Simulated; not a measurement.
Method: DFT PBE, scalar-relativistic, plane waves, PAW. Settings: cutoff 420 eV, Γ-centred meshes spaced at most about 0.3 Å⁻¹, and about 0.25 Å⁻¹ or finer for metals (2π included), Gaussian smearing. No spin polarisation.

Temperature and zero-point effects are left out.

Task: Order these relaxed structures of SnGe2N2 by energy, lowest first, with the energy over the lowest of them.
A.

```
Sn Ge N
1.0
     3.78507    0.00000    0.00000
     0.00000    3.78507    0.00000
     0.00000    0.00000    6.20606
Sn Ge N
1 2 2
Cartesian
  1.8925 1.8925 0.0000
  0.0000 1.8925 2.3682
  1.8925 0.0000 3.8379
  0.0000 0.0000 3.1030
  1.8925 1.8925 3.1030
```

B.

```
Sn Ge N
1.0
     1.55113    0.89554    8.97515
    -1.55113    0.89554    8.97515
     0.00000   -1.79109    8.97515
Sn Ge N
1 2 2
Cartesian
  0.0000 0.0000 0.0000
  0.0000 0.0000 5.6745
  0.0000 0.0000 21.2510
  0.0000 0.0000 15.4949
  0.0000 0.0000 11.4305
```

C.

```
Sn Ge N
1.0
     1.55238    0.89626   12.94102
    -1.55238    0.89626   12.94102
     0.00000   -1.79253   12.94102
Sn Ge N
1 2 2
Direct
  0.00000 0.00000 0.00000
  0.46724 0.46724 0.46724
  0.53276 0.53276 0.53276
  0.78407 0.78407 0.78407
  0.21593 0.21593 0.21593
```

Result: C (0 meV/atom), B (63 meV/atom), A (257 meV/atom). Forms: C R-3m; B R-3m; A P-4m2. C holds Ge–Ge pairs (shortest 2.54 Å) (bonds between like non-metal atoms; other contacts aren't counted). All come from invented guesses. The lowest form computed isn't among them: it has space group P-6m2 (No. 187), 21.6 Å³/atom and lies 8 meV/atom below the best shown. Even the lowest of the cells shown lies +0.26 eV/atom against the elements.

No dispersion correction is applied, so the spacing and binding between layers, chains or molecules are poorly described (R-3m at 21.6 Å³/atom, R-3m at 15.0 Å³/atom), and this can change margins and order among such cells. Cells relaxed within their symmetry can be saddle points. Some candidate types were left out of the draw beforehand, so a known form may be missing.
